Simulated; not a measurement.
The calculation used DFT PBE, scalar-relativistic, plane waves, PAW. All cells share a 420 eV cutoff and Γ-centred k meshes spaced at most about 0.3 Å⁻¹ (about 0.25 or finer for metals, 2π included). No spin polarisation.

All energies are static (0 K, no zero-point motion).

Problem. Order these relaxed structures of Zr3C by energy, lowest first, with the energy over the lowest of them.
1.

Space group P6_3/mmc (No. 194). a = 4.676 Å, b = 4.676 Å, c = 7.308 Å, α = 90.00°, β = 90.00°, γ = 120.00°
```csv
atom,site,symmetry,x,y,z
Zr,2b,-6m2,0.0000,0.0000,0.2500
Zr,4f,3m.,0.3333,0.6667,0.5606
C,2c,-6m2,0.3333,0.6667,0.2500
```

2.

Space group Pm-3m (No. 221). a = 4.095 Å, b = 4.095 Å, c = 4.095 Å, α = 90.00°, β = 90.00°, γ = 90.00°
```csv
atom,site,symmetry,x,y,z
Zr,3c,4/mm.m,0.0000,0.5000,0.5000
C,1a,m-3m,0.0000,0.0000,0.0000
```

Solution. 1 (0 meV/atom), 2 (282 meV/atom). Forms: cell 1 P6_3/mmc; cell 2 Cu3Au (L1_2) type, Pm-3m. Counting Zr atoms around C (those within 1.25 times the shortest such distance or 1.15 times the sum of covalent radii, 1.27 where that leaves under three; a plus sign parts nearer from farther groups): cell 1 has C 2+3; cell 2 has C 12. Both come from invented guesses. Even the lowest of the cells shown lies +0.41 eV/atom against the elements.

Cells relaxed within their symmetry can be saddle points. Some candidate types were left out of the draw beforehand, so a known form may be missing.
